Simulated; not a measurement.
Theory: DFT PBE, scalar-relativistic, plane waves, PAW. All cells share a 420 eV cutoff and Γ-centred k meshes spaced at most about 0.3 Å⁻¹ (about 0.25 or finer for metals, 2π included). Spin is collinear in cells that carry moments; the others ran without spin or lost their moments.

These are static total energies at zero pressure.

Two relaxed structures of Cr₂PbO₃:

A. (opposed moments near 2.4 μB on the magnetic atoms; signs in the order of the file + − 0 0 0 0)

```
CELL_PARAMETERS angstrom
3.88699 0.00000 0.00000
0.00000 3.88699 0.00000
0.00000 0.00000 5.96110
ATOMIC_POSITIONS crystal
Cr 0.50000 0.50000 0.15420
Cr 0.00000 0.00000 0.03408
Pb 0.00000 0.00000 0.53980
O 0.50000 0.00000 0.07488
O 0.00000 0.50000 0.07488
O 0.50000 0.50000 0.46460
```

B. (no moments)

```
CELL_PARAMETERS angstrom
3.72921 0.00000 0.00000
0.00000 3.72921 0.00000
0.00000 0.00000 6.31595
ATOMIC_POSITIONS crystal
Cr 0.50000 0.50000 0.16625
Cr 0.00000 0.00000 0.08825
Pb 0.00000 0.00000 0.53143
O 0.50000 0.00000 0.04997
O 0.00000 0.50000 0.04997
O 0.50000 0.50000 0.45657
```

Task: Which would you expect to be lower, and how large is the difference?

Result: A is lower, by 217 meV/atom. A has space group P4mm (No. 99), 15.0 Å³/atom and no gap on its mesh; B has space group P4mm (No. 99), 14.6 Å³/atom and no gap. Counting O atoms around Cr and Pb (those within 1.25 times the shortest such distance or 1.15 times the sum of covalent radii; a plus sign parts nearer from farther groups; the shortest distance is added where it is long for a bond; a slash parts the counts of unlike sites), A has Cr 4/5, Pb 4+4 from 2.8 Å and B has Cr 4/1+4, Pb 4 from 2.7 Å. Their magnetic states differ too, which can make part of the margin. Both come from invented guesses.

Spin–orbit coupling, which can matter for Pb, is left out. In such compounds of Cr a zero gap at this level may well be an artefact, since no Hubbard U is applied. Another magnetic order may lie lower. Cells relaxed within their symmetry can be saddle points.
